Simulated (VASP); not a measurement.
# CuO (P-6m2) in VASP: further runs, part 2 of 2

VASP 6.6.1. Earlier steps stand in the parts before.

**4. Relaxation of cell and atoms, r2SCAN+rVV10**

INCAR

```
SYSTEM = CuO
PREC = Accurate ; ENCUT = 600
EDIFF = 1E-6 ; ISMEAR = 0
SIGMA = 0.05 ; LREAL = .False.
LASPH = .True. ; NELM = 80
ALGO = Normal ; ISIF = 3
LWAVE = .False. ; LCHARG = .False.
METAGGA = R2SCAN ; LMIXTAU = .True.
LUSE_VDW = .True. ; IVDW_NL = 2
BPARAM = 11.95 ; CPARAM = 0.0093
IBRION = 2 ; NSW = 40
EDIFFG = -0.02
```

KPOINTS

```
regular mesh
0
Gamma
  11 11 10
  0 0 0
```

POSCAR

```
CuO
1.0
    2.8363251100      0.0000000000      0.0000000000
   -1.4181625500      2.4563296000      0.0000000000
    0.0000000000      0.0000000000      2.7681127800
Cu O
1 1
Direct
    0.0000000000      0.0000000000      0.0000000000
    0.6666666667      0.3333333333      0.5000000000
```

Run with:

```
> cat potpaw_PBE.64/Cu/POTCAR potpaw_PBE.64/O/POTCAR > POTCAR
> mpirun -np 1 vasp_std > vasp.out
```

Run time: 4.8 min. Hardware: 1 thread of Intel Xeon Platinum 8488C (Sapphire Rapids), shared host; peak memory 0.24 GiB.

The run converged. Its results:

| Item | Value |
| --- | --- |
| Free energy | -17.1001 eV |
| Relaxed volume | 9.23 Å³/atom |
| Relaxed cell | a = 2.834 Å, b = 2.834 Å, c = 2.654 Å, α = 90.00°, β = 90.00°, γ = 120.00° |
| Space group after relaxing (to 0.05 Å) | P-6m2 (No. 187) |
| Energy gained by relaxing | 23.0 meV/atom |
| Ionic steps | 5 |
| Pressure after relaxing | 0.0 GPa |
| Band gap on the k mesh | none (metal or under the smearing width) |

Stress tensor (GPa, compression positive):
```
 0.02  0.00  0.00
 0.00  0.02  0.00
 0.00  0.00 -0.12
```

Step by step:
```tsv
step	energy change (eV)	largest force (eV/Å)	pressure (GPa)	volume (Å³)
1	0.0000	0.0000	-9.10	19.29
2	-0.0294	0.0000	8.14	17.79
3	-0.0424	0.0000	1.26	18.30
4	-0.0457	0.0000	0.29	18.42
5	-0.0459	0.0000	-0.03	18.46
```

Final structure:
```
CELL_PARAMETERS angstrom
2.83426 0.00000 0.00000
-1.41713 2.45454 0.00000
0.00000 0.00000 2.65423
ATOMIC_POSITIONS crystal
Cu 0.00000 0.00000 0.00000
O 0.66667 0.33333 0.50000
```

Levels at points of the mesh, in eV from the Fermi level:
```csv
k point,band 7,band 8,band 9,band 10,band 11,band 12
"(0.00, 0.00, 0.00)",-1.79,-0.17,-0.17,1.77,16.48,17.11
"(0.00, 0.00, 0.50)",-1.55,-0.26,-0.26,8.27,8.30,22.20
```

Caveat: the PAW data sets were made with another functional, which shifts forces and pressure a little; an odd number of electrons without spin polarisation forces a metal; a magnetic or distorted state may lie lower; the run has no spin polarisation; semilocal functionals often make such compounds metallic where correlation or magnetic order opens a gap, which also shifts bond lengths. With open d or f shells a metallic result of r2SCAN can be an artefact of self-interaction; +U or a hybrid may open a gap.

**5. Relaxation of the atoms, r2SCAN (atoms moved at random, drawn with an rms of 0.02 Å)**

run.py

```python
from ase.calculators.vasp import Vasp
from ase.io import read

atoms = read('POSCAR')
calc = Vasp(
    directory='calc',
    xc='r2scan',
    pp='PBE',
    setups='recommended',
    prec='Accurate',
    encut=520,
    ediff=1e-06,
    ismear=0,
    sigma=0.05,
    lreal=False,
    lasph=True,
    nelm=80,
    algo='Normal',
    isif=2,
    lwave=False,
    lcharg=False,
    lmixtau=True,
    ibrion=2,
    nsw=60,
    ediffg=-0.005,
    kpts=[8, 8, 7],
    gamma=True,
)
atoms.calc = calc

print('energy (eV):', atoms.get_potential_energy())
print('free energy (eV):', atoms.get_potential_energy(force_consistent=True))
print('forces (eV/A):')
print(atoms.get_forces())
print('stress (eV/A^3, Voigt):', atoms.get_stress())
print('Fermi level (eV):', calc.get_fermi_level())
print('cell (A, degrees):', atoms.cell.cellpar())
print('volume (A^3):', atoms.get_volume())
print('scaled positions:')
print(atoms.get_scaled_positions())
```

POSCAR

```
CuO
1.0
    2.8363251100      0.0000000000      0.0000000000
   -1.4181625500      2.4563296000      0.0000000000
    0.0000000000      0.0000000000      2.7681127800
Cu O
1 1
Direct
    0.0008520000      0.0035280000      0.0013280000
    0.6668720000      0.3319040000      0.5022770000
```

Run with:

```
> python run.py
```

It took 36 min on 1 thread of Intel Xeon Platinum 8488C (Sapphire Rapids), shared host; peak memory 0.22 GiB.

The run converged. Its results:

```yaml
Free_energy: -17.7320 eV
Energy_gained_by_relaxing: 120.8 meV/atom
Ionic_steps: 47
Pressure_after_relaxing: -1.2 GPa
Band_gap_on_the_k_mesh: none (metal or under the smearing width)
```

Stress tensor (GPa, compression positive):
```
 -6.35   0.00   0.00
  0.00  14.69   0.00
  0.00   0.00 -12.08
```

The path:
```tsv
step	energy change (eV)	largest force (eV/Å)	pressure (GPa)
1	0.0000	0.0623	-7.05
3	-0.0025	0.1454	-7.10
5	-0.0288	0.3128	-6.51
7	0.0444	2.3840	6.79
9	-0.0608	0.9519	-2.40
11	-0.0614	0.8646	-2.67
13	-0.0616	0.8776	-2.83
15	-0.0622	0.9264	-2.36
17	-0.0623	0.9644	-2.18
19	-0.0640	0.9679	-2.25
21	-0.0717	0.9788	-1.94
23	-0.1036	1.0120	-1.40
25	-0.1979	0.8435	-0.28
27	-0.2276	0.4863	-0.82
29	-0.2375	0.1871	-1.43
31	-0.2395	0.0508	-1.44
33	-0.2399	0.0613	-1.40
35	-0.2404	0.0445	-1.34
37	-0.2411	0.0910	-1.17
39	-0.2412	0.0721	-1.28
41	-0.2415	0.0235	-1.32
43	-0.2415	0.0250	-1.19
45	-0.2416	0.0061	-1.24
47	-0.2416	0.0017	-1.25
```

Final structure:
```
Cu O
1.0
     2.83633    0.00000    0.00000
    -1.41816    2.45633    0.00000
     0.00000    0.00000    2.76811
Cu O
1 1
Direct
  0.08356 0.16714 0.00172
  0.58416 0.16830 0.50188
```

Levels at points of the mesh, in eV from the Fermi level:
```csv
k point,band 7,band 8,band 9,band 10,band 11,band 12
"(0.00, 0.00, 0.00)",-2.20,-1.82,-1.25,2.45,16.46,18.50
"(0.50, 0.00, 0.00)",-1.10,-0.18,1.68,6.10,10.24,13.86
"(0.00, 0.50, 0.00)",-2.27,-1.74,-1.58,7.82,8.10,16.86
"(0.50, 0.50, 0.00)",-1.10,-0.18,1.68,6.10,10.24,13.86
```

Caveat: the PAW data sets were made with another functional, which shifts forces and pressure a little; an odd number of electrons without spin polarisation forces a metal; a magnetic or distorted state may lie lower; the run has no spin polarisation; semilocal functionals often make such compounds metallic where correlation or magnetic order opens a gap, which also shifts bond lengths.

**6. The runs side by side**

```csv
task,level,cell,k mesh,cutoff (eV),optimiser,gap on the mesh (eV),pressure (GPa),relaxed volume (Å³/atom)
relaxation of cell and atoms,r2SCAN,relaxed,11 × 11 × 10,600,-,none,0.0,9.32
relaxation of cell and atoms,revTPSS,relaxed,11 × 11 × 10,600,-,none,0.2,9.36
relaxation of cell and atoms,r2SCAN+rVV10,relaxed,11 × 11 × 10,600,-,none,0.0,9.23
relaxation of the atoms,r2SCAN,"atoms relaxed from: atoms moved at random, drawn with an rms of 0.02 Å",8 × 8 × 7,520,vasp,none,-1.2,-
```

Alike in all rows: potentials or basis VASP PAW PBE potentials, release 64 (Cu, O); no spin polarisation; smearing gaussian 0.05 eV.

Caveats: the PAW data sets were made with another functional, which shifts forces and pressure a little; an odd number of electrons without spin polarisation forces a metal; a magnetic or distorted state may lie lower; the run has no spin polarisation; semilocal functionals often make such compounds metallic where correlation or magnetic order opens a gap, which also shifts bond lengths.

Total energies depend on the potentials used, so only differences within one code and one set of settings carry meaning.
